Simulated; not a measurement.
TiO2 on the sites of monoclinic HfO2 (relaxed group P2_1/c) was put through the program (plane waves). Cell and atoms come from a relaxation with PBEsol.

The cell given to it:
```cif
data_structure
_symmetry_space_group_name_H-M 'P 1'
_symmetry_Int_Tables_number 1
_cell_length_a 4.7805
_cell_length_b 4.8614
_cell_length_c 5.0025
_cell_angle_alpha 90.000
_cell_angle_beta 100.053
_cell_angle_gamma 90.000
_cell_volume 114.47
loop_
_atom_site_label
_atom_site_type_symbol
_atom_site_fract_x
_atom_site_fract_y
_atom_site_fract_z
_atom_site_occupancy
Ti1 Ti 0.27861 0.44504 0.71357 1
Ti2 Ti 0.72139 0.94504 0.78643 1
Ti3 Ti 0.72139 0.55496 0.28643 1
Ti4 Ti 0.27861 0.05496 0.21357 1
O1 O 0.44380 0.74139 0.96947 1
O2 O 0.55620 0.24139 0.53053 1
O3 O 0.55620 0.25861 0.03053 1
O4 O 0.44380 0.75861 0.46947 1
O5 O 0.06521 0.32786 0.34665 1
O6 O 0.93479 0.82786 0.15335 1
O7 O 0.93479 0.67214 0.65335 1
O8 O 0.06521 0.17214 0.84665 1
```

Main lines of the log:
```
Crystal: 12 atoms, lattice volume = 114.473 Å³
Basis set: ecut = 420 eV, 2245 PW (Γ)
Bands: 60, of which v1, the nominal top of the filled ones, is band 48 counted from 1 (47 counted from 0)
Symmetry: 4 space group operations
k-points: 36 of 64 (irreducible under 1 space group operation, time reversal used)
WARN: field response: ε∞ stands inside a basis, on 4×4×4 points; the force constants stand on the 4×4×4 k-mesh, whose period is 12.81 times the interband length at k = (0.0000, 0.0000, 0.0000), direct gap 2.457 eV, under 14 […]
Free energy (F): -14399.160778 eV
Fermi energy:    10.422565 eV
--- Phonons (Γ-DFPT): 9 representative perturbations + reference ---
  Γ frequencies (cm⁻¹): 0.00 0.00 0.00 137.67 184.34 220.91 226.00 229.73 237.24 282.65 297.20 305.39 307.68 308.91 333.15 338.31 359.57 382.40 392.57 401.23 417.20 441.97 466.53 492.19 493.84 502.02 511.73 516.55 568.86 570.99 587.16 627.87 648.71 662.43 728.71 779.10
  ε∞ (high-frequency dielectric tensor):
        7.702356     0.000000     0.220066
        0.000000     8.077968     0.000000
        0.220066     0.000000     7.143577
  ε⁰ (static dielectric tensor: ions relaxed, cell fixed):
       30.883301     0.000000     0.961704
        0.000000    30.144524     0.000000
        0.961704     0.000000    21.067732
  ε⁰ − ε∞ (ionic part):
       23.180944     0.000000     0.741638
        0.000000    22.066556     0.000000
        0.741638     0.000000    13.924155
  Born effective charges Z* (e; rows j = field, columns β = displacement):
    site 0:
         5.66666    0.55310    0.10642
         0.34090    5.80382   -0.08741
         0.09119   -0.47789    4.88499
    site 1:
         5.66666   -0.55310    0.10642
        -0.34090    5.80382    0.08741
         0.09119    0.47789    4.88499
    site 2:
         5.66666    0.55310    0.10642
         0.34090    5.80382   -0.08741
         0.09119   -0.47789    4.88499
    site 3:
         5.66666   -0.55310    0.10642
        -0.34090    5.80382    0.08741
         0.09119    0.47789    4.88499
    site 4:
        -2.50388   -0.46493   -0.05995
        -0.45904   -2.78630   -0.52015
         0.01705   -0.34661   -2.55673
    site 5:
        -2.50388    0.46493   -0.05995
         0.45904   -2.78630    0.52015
         0.01705    0.34661   -2.55673
    site 6:
        -2.50388   -0.46493   -0.05995
        -0.45904   -2.78630   -0.52015
         0.01705   -0.34661   -2.55673
    site 7:
        -2.50388    0.46493   -0.05995
         0.45904   -2.78630    0.52015
         0.01705    0.34661   -2.55673
    site 8:
        -3.16278    1.47109   -0.04648
         1.86346   -3.01752   -0.86160
        -0.10824   -0.82451   -2.32826
    site 9:
        -3.16278   -1.47109   -0.04648
        -1.86346   -3.01752    0.86160
        -0.10824    0.82451   -2.32826
    site 10:
        -3.16278    1.47109   -0.04648
         1.86346   -3.01752   -0.86160
        -0.10824   -0.82451   -2.32826
    site 11:
        -3.16278   -1.47109   -0.04648
        -1.86346   -3.01752    0.86160
        -0.10824    0.82451   -2.32826
  ε∞ is read to err by 3.1e-2, Z* by 4.3e-2 e
  optical modes at Γ without the LO–TO term, one row a degenerate level:
      ω (cm⁻¹)  modes    IR ((D/Å)²/amu)
        137.67      1             0.0000
        184.34      1             0.0000
        220.91      1             0.0000
        226.00      1             0.8702
        229.73      1             9.7192
        237.24      1             0.0000
        282.65      1             7.9005
        297.20      1             2.0562
        305.39      1             0.0000
        307.68      1             0.0000
        308.91      1            18.2124
        333.15      1            95.8278
        338.31      1             0.0000
        359.57      1             0.0000
        382.40      1             2.9635
        392.57      1             0.0000
        401.23      1           105.4934
        417.20      1           133.1604
        441.97      1             0.0000
        466.53      1             0.0000
        492.19      1             0.0000
        493.84      1            43.9230
        502.02      1            14.5671
        511.73      1             0.0000
        516.55      1            12.1400
        568.86      1             0.0000
        570.99      1             0.0000
        587.16      1            11.8070
        627.87      1             0.0000
        648.71      1             0.0862
        662.43      1             0.0000
        728.71      1            21.1011
        779.10      1             0.0000
  optical modes at Γ + LO–TO along q̂ = [1.0000, 0.0000, 0.0000]:
      ω (cm⁻¹)  modes    IR ((D/Å)²/amu)
        137.67      1             0.0000
        184.34      1             0.0000
        220.91      1             0.0000
        226.00      1             0.8702
        236.86      1             2.4922
        237.24      1             0.0000
        282.65      1             7.9005
        297.76      1             0.2599
        305.39      1             0.0000
        307.68      1             0.0000
        308.91      1            18.2124
        338.31      1             0.0000
        359.57      1             0.0000
        382.40      1             2.9635
        392.57      1             0.0000
        401.06      1           101.3943
        417.20      1           133.1604
        433.93      1            14.1316
        441.97      1             0.0000
        466.53      1             0.0000
        492.19      1             0.0000
        502.02      1            14.5671
        511.73      1             0.0000
        514.85      1             6.9728
        568.86      1             0.0000
        570.99      1             0.0000
        587.16      1            11.8070
        627.87      1             0.0000
        648.71      1             0.0862
        648.84      1            40.4736
        662.43      1             0.0000
        779.10      1             0.0000
        828.48      1           124.5362
  optical modes at Γ + LO–TO along q̂ = [0.0000, 1.0000, 0.0000]:
      ω (cm⁻¹)  modes    IR ((D/Å)²/amu)
        137.67      1             0.0000
        184.34      1             0.0000
        220.91      1             0.0000
        226.81      1             0.0293
        229.73      1             9.7192
        237.24      1             0.0000
        286.72      1             0.1179
        297.20      1             2.0562
        305.39      1             0.0000
        307.68      1             0.0000
        322.06      1             0.6095
        333.15      1            95.8278
        338.31      1             0.0000
        359.57      1             0.0000
        383.16      1             0.0215
        392.57      1             0.0000
        401.23      1           105.4934
        441.97      1             0.0000
        466.53      1             0.0000
        492.19      1             0.0000
        492.83      1             0.9181
        493.84      1            43.9230
        511.73      1             0.0000
        516.55      1            12.1400
        568.86      1             0.0000
        570.99      1             0.0000
        573.49      1             3.3872
        627.87      1             0.0000
        648.55      1             0.0832
        662.43      1             0.0000
        728.71      1            21.1011
        779.10      1             0.0000
        790.53      1           184.4007
  optical modes at Γ + LO–TO along q̂ = [0.0000, 0.0000, 1.0000]:
      ω (cm⁻¹)  modes    IR ((D/Å)²/amu)
        137.67      1             0.0000
        184.34      1             0.0000
        220.91      1             0.0000
        226.00      1             0.8702
        232.01      1             9.4331
        237.24      1             0.0000
        282.65      1             7.9005
        297.61      1             1.0175
        305.39      1             0.0000
        307.68      1             0.0000
        308.91      1            18.2124
        334.49      1            92.1168
        338.31      1             0.0000
        359.57      1             0.0000
        382.40      1             2.9635
        392.57      1             0.0000
        417.20      1           133.1604
        441.97      1             0.0000
        466.53      1             0.0000
        492.00      1            48.2112
        492.19      1             0.0000
        502.02      1            14.5671
        506.68      1             1.7581
        511.73      1             0.0000
        568.86      1             0.0000
        570.99      1             0.0000
        587.16      1            11.8070
        627.87      1             0.0000
        648.71      1             0.0862
        662.43      1             0.0000
        684.52      1            92.1740
        739.21      1            45.5498
        779.10      1             0.0000
```

Problem. What input produced it? Give the YAML.

Solution.
```yaml
crystal:
  # lattice and atoms as above
kpoints:
  mp_grid: { grid: [4, 4, 4] }
hamiltonian:
  xc: pbesol
scf:
  occupations: { method: fixed }
phonons:
  method: dfpt
  dielectric: true
  qpoints: [[0, 0, 0]]
  rigid_motions: translations
```
Frequencies at Γ with ε∞ and Born charges come from phonons by dfpt with dielectric on. The lines shown narrow the functional down without fixing it; this is the one that was run. Keys that aren't typed take their defaults; thresholds and the kind of smearing can't be read off these lines.

The log's warnings on the mesh tell which of these values aren't settled.

Problem. What wall time did it need on 1 × NVIDIA H100 80GB HBM3 with 2 threads of AMD EPYC 7R13 Processor (Zen 3), on a shared host, load about 3.4 per core, and what peak of host memory did it reach?

Solution. About 100 s, with a peak of 2.7 GiB.

Simulation only: spin-unpolarised, and no claim that this is the phase found in nature.

For a response run the program warns that the ground state's bands aren't all converged, so ε∞ carries an extra error.
